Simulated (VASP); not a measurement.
Here is a VASP 6.6.1 calculation.

The input INCAR:

```
ALGO = Normal
EDIFF = 1E-7
ENCUT = 520
GGA = PE
ISIF = 2
ISMEAR = -1
LASPH = True
LCHARG = False
LREAL = False
LWAVE = False
NBANDS = 12
NELM = 100
PREC = Accurate
SIGMA = 0.08
```

KPOINTS

```
k-points
0
Gamma
  10 10 10
```

Contents of POSCAR:

```
SbAs
1.0
    0.0000000000      3.2860560862      3.2368886780
    3.2860560862      0.0000000000      3.2368886780
    3.2860560862      3.2860560862      0.0000000000
Sb As
1 1
Direct
    0.0000000000      0.0000000000      0.0000000000
    0.2500000000      0.2500000000      0.2500000000
```

Potentials or basis: VASP PAW PBE potentials, release 64 (Sb, As).

The run is started by

```console
$ cat potpaw_PBE.64/Sb/POTCAR potpaw_PBE.64/As/POTCAR > POTCAR
$ mpirun -np 1 vasp_std > vasp.out
```

What does it give for the band gap on the k mesh?

None (metal or under the smearing width).

What does it give for the pressure?

0.0 GPa.

Stress tensor (GPa, compression positive):
```
 0.11  0.00  0.00
 0.00  0.11  0.00
 0.00  0.00 -0.10
```

Spin-orbit coupling is left out, which matters for the levels of Sb.

The PBE single point behind this (2 atoms in its input) took 56 s of wall time on one MPI rank of Intel Xeon Platinum 8488C (Sapphire Rapids). The host was shared, so the time is rough.
